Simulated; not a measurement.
Below is a relaxed structure of Zr2TiO6. The cell was found from a structure generator's guess, not taken from experiment.

Level of theory: DFT PBE, scalar-relativistic, plane waves, PAW. Cutoff 420 eV, Γ-centred mesh, Gaussian smearing, no spin polarisation.

```yaml
crystal:
  lattice:
    - [-1.77783, 1.77783, 7.54777]
    - [1.77783, -1.77783, 7.54777]
    - [1.77783, 1.77783, -7.54777]
  atoms:
    - { symbol: Zr, position: [0.83540, 0.83540, 0.00000] }
    - { symbol: Zr, position: [0.16460, 0.16460, 0.00000] }
    - { symbol: Ti, position: [0.50000, 0.50000, 0.00000] }
    - { symbol: O, position: [0.75000, 0.25000, 0.50000] }
    - { symbol: O, position: [0.07950, 0.57950, 0.50000] }
    - { symbol: O, position: [0.42050, 0.92050, 0.50000] }
    - { symbol: O, position: [0.57950, 0.07950, 0.50000] }
    - { symbol: O, position: [0.92050, 0.42050, 0.50000] }
    - { symbol: O, position: [0.25000, 0.75000, 0.50000] }
```

Formation energies are uncorrected and refer to the elements' standard structures at the same level (O₂ as a molecule).

Task: Find its symmetry and describe it.

Result: I4/mmm (No. 139), with Zr and Ti ordered on fluorite sites. Conventional cell: a = 3.556 Å, c = 15.096 Å. Zr is surrounded by 8 O at 2.19–2.20 Å and 4 Ti at 3.53 Å; Ti is surrounded by 8 O at 2.14 Å and 8 Zr at 3.53 Å; O on a site of symmetry -4m2 is surrounded by 4 Zr at 2.20 Å and 6 O at 2.51–2.57 Å; O on a site of symmetry 2mm is surrounded by 2 Ti at 2.14 Å, 2 Zr at 2.19 Å and 6 O at 2.40–2.57 Å.

Task: How far does it lie from the elements in energy?

Result: −3.113 eV/atom. Whether it is stable depends on the other phases of the system, which aren't compared here.

Task: Is it a metal?

Result: No, the gap on the 10×10×10 mesh is 1.45 eV.

The last run used a 10×10×10 mesh for its 9-atom cell and Gaussian smearing of 0.02 eV. Kohn–Sham gaps at this level usually fall short of measured ones. A structure relaxed within its symmetry needn't be a true minimum.

Wall times with 9 atoms in the input, where recorded: PBE single point, 33 s; PBE cell relaxation (2 runs), 64 s to 2.8 min each. They ran on one thread of Arm Neoverse V1. Launch command: `dft run input.yaml --threads 1 --pin off --max-ram 2560MiB --backend cpu --events-out ev --progress --plain --runs-dir out`. This isn't a like-for-like benchmark. The hosts were shared with other jobs. The program was a development build.
